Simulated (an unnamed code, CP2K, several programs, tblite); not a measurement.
Energy against volume for B4SbP3, ordered on the zincblende lattice (I-42m) with 8 atoms a cell, at fixed shape and fractional coordinates, computed by several methods (PBE and r2SCAN, where shown, with plane waves in the unnamed code); the cell shown is that of r2SCAN. With free coordinates or axes held, a curve is too stiff, and on another method's shape its minimum isn't the method's own volume. The symmetry is I-42m (No. 121, tetragonal); a = 4.712 Å, c = 9.393 Å in the conventional setting, 13.03 Å³ an atom. Around P lie 4 B at 2.00 Å; around B lie 3 P at 1.96–2.00 Å and 1 Sb at 2.21 Å; around P lie 4 B at 1.96 Å; around Sb lie 4 B at 2.21 Å. The cell comes from a prototype generator: it can be a known phase or a hypothetical one. Spin polarisation is off. Energies count from each curve's lowest point; fits are third-order Birch-Murnaghan.

```
P B Sb
1.0
    -2.35596    2.35596    4.69651
     2.35596   -2.35596    4.69651
     2.35596    2.35596   -4.69651
P B Sb
3 4 1
Direct
  0.25000 0.75000 0.50000
  0.50000 0.50000 0.00000
  0.75000 0.25000 0.50000
  0.85973 0.40606 0.00000
  0.14027 0.14027 0.54633
  0.40606 0.85973 0.00000
  0.59394 0.59394 0.45367
  0.00000 0.00000 0.00000
```

GFN1-xTB (tblite), on the shape of the cell shown, as a cluster of 64 atoms at the zone centre:
```tsv
V (Å³/atom)	E (meV/atom)
11.470	112.49
12.252	24.33
13.034	0.00
13.816	20.93
14.598	74.29
```
V₀ = 13.02 Å³ an atom and B₀ = 154 GPa.

Q: PBE/DZVP (CP2K), on the shape of the cell shown, gives

| V (Å³/atom) | E (meV/atom) |
| --- | --- |
| 11.470 | 126.76 |
| 12.252 | 33.83 |
| 13.034 | 0.00 |
| 13.816 | 10.33 |
| 14.598 | 53.67 |

What equilibrium volume and bulk modulus follow?

A: V₀ = 13.21 Å³ an atom and B₀ = 142 GPa.

light PBE (260 eV and a coarse mesh), on the shape of the cell shown:
```tsv
V (Å³/atom)	E (meV/atom)
11.991	54.32
12.513	12.58
13.034	0.00
13.555	7.78
14.077	27.61
14.598	61.38
```
The points scatter about the fit by more than 0.3 meV an atom, since at so low a cutoff the number of plane waves jumps with the volume, so no fit is quoted.

GFN2-xTB (tblite), on the shape of the cell shown, as a cluster of 64 atoms at the zone centre:
```
V (Å³/atom)  E (meV/atom)
     11.470        124.06
     12.252         33.23
     13.034          0.00
     13.816          9.11
     14.598         48.74
```
V₀ = 13.23 Å³ an atom and B₀ = 134 GPa.

r2SCAN, on the shape of its own relaxed cell:
```
V (Å³/atom)  E (meV/atom)
     12.252         24.35
     12.643          5.79
     13.034          0.00
     13.425          5.24
     13.816         20.00
```
V₀ = 13.03 Å³ an atom and B₀ = 150 GPa.

Wall-clock times, where recorded: PBE single point in the unnamed code (6 runs, 8 atoms), 1.3 to 2 s each on 2 threads; r2SCAN single point in the unnamed code (5 runs, 8 atoms), 9.6 to 11 s each on 2 threads. They ran on Arm Neoverse V1. Each time covers all that its run computed. The hosts were shared, so the times are rough. The unnamed code was a development build.
